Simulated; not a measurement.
The elements of this relaxed trial crystal are hidden behind letters.

```
lattice vectors (Å)
   1.9532    1.1277    4.8349
  -1.9532    1.1277    4.8349
   0.0000   -2.2553    4.8349
fractional positions
X 0.5000 0.5000 0.5000
Z 0.0000 0.0000 0.0000
```

These are results of DFT PBE, scalar-relativistic, plane waves, PAW, not measurements. Plane waves to 420 eV, an 18×18×18 mesh through Γ for the 2-atom cell and 0.10 eV Gaussian smearing; no spin polarisation.

```
Space group                                 : R-3m (No. 166)
Conventional cell                           : a = 3.906 Å, c = 14.505 Å
Volume per atom                             : 31.95 Å³
Density                                     : 3.96 g/cm³
Energy over the elements                    : −0.17 eV/atom
Gap on the 18×18×18 mesh of the 2-atom cell : 0 eV (a metal)
```

Energies are uncorrected and count from the elements' standard states at the same level.

Q: X is an s-block element of period 4 and Z is a d-block element of period 5. Which elements are they?

A: X = Ca, Z = Cd, so the formula is CaCd, here in the CuPt (L1_1) type. Density times volume gives a mean mass of 3.96 × 31.95/1.6605 = 76.2 u per atom, and this set has 76.2 u. Among the elements that the hints allow, noble gases aside, only these give it. Ca has 6 Cd at 3.31 Å and 6 Ca at 3.91 Å; Cd is surrounded by 6 Ca at 3.31 Å and 6 Cd at 3.91 Å.

A structure relaxed within its symmetry needn't be a true minimum.

Wall time of the runs with 2 atoms in the input, where recorded: PBE single point, 6 s; PBE cell relaxation, 12 min. They ran on one thread of Intel Xeon at 2.5 GHz (Skylake/Cascade Lake). Launch command: `dft run input.yaml --threads 1 --pin off --max-ram 2560MiB --backend cpu --events-out ev --progress --plain --runs-dir out`. Each time covers all that its run computed. The hosts were shared with other jobs. The program was a development build.
